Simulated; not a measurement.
The elements of this relaxed trial crystal are hidden behind letters.

```
lattice vectors (Å)
  -3.0039    3.0039    3.0039
   3.0039   -3.0039    3.0039
   3.0039    3.0039   -3.0039
fractional positions
X 0.0000 0.5000 0.5000
X 0.5000 0.0000 0.5000
X 0.5000 0.5000 0.0000
Z 0.0000 0.0000 0.0000
```

All numbers below come from DFT PBE, scalar-relativistic, plane waves, PAW. Cutoff 420 eV, Γ-centred 12×12×12 mesh (4-atom cell), Gaussian smearing of 0.10 eV, no spin polarisation.

- Space group: Im-3m (No. 229)
- Conventional cell: a = 6.008 Å
- Volume per atom: 27.11 Å³
- Density: 6.57 g/cm³
- Energy over the elements: +0.15 eV/atom
- Gap on the 12×12×12 mesh of the 4-atom cell: 0 eV (a metal)

Energies are uncorrected and count from the elements' standard states at the same level.

Task: X is a p-block element of period 5 and Z is a p-block element of period 4. Which elements are they?

Result: X = Sn, Z = Ge, so the formula is Sn3Ge. Density times volume gives a mean mass of 6.57 × 27.11/1.6605 = 107.3 u per atom, and this set has 107.2 u. Among the elements that the hints allow, noble gases aside, only these give it. Sn is surrounded by 2 Ge at 3.00 Å and 4 Sn at 3.00 Å; Ge has 6 Sn at 3.00 Å.

A structure relaxed within its symmetry needn't be a true minimum.

Wall time of the runs with 4 atoms in the input, where recorded: PBE single point, 2.6 s; PBE cell relaxation (2 runs), 9.2 to 65 s each. They ran on one thread of Intel Xeon Platinum 8259CL (Skylake/Cascade Lake). This isn't a like-for-like benchmark. The hosts were shared, so the times are rough. The program was a development build.
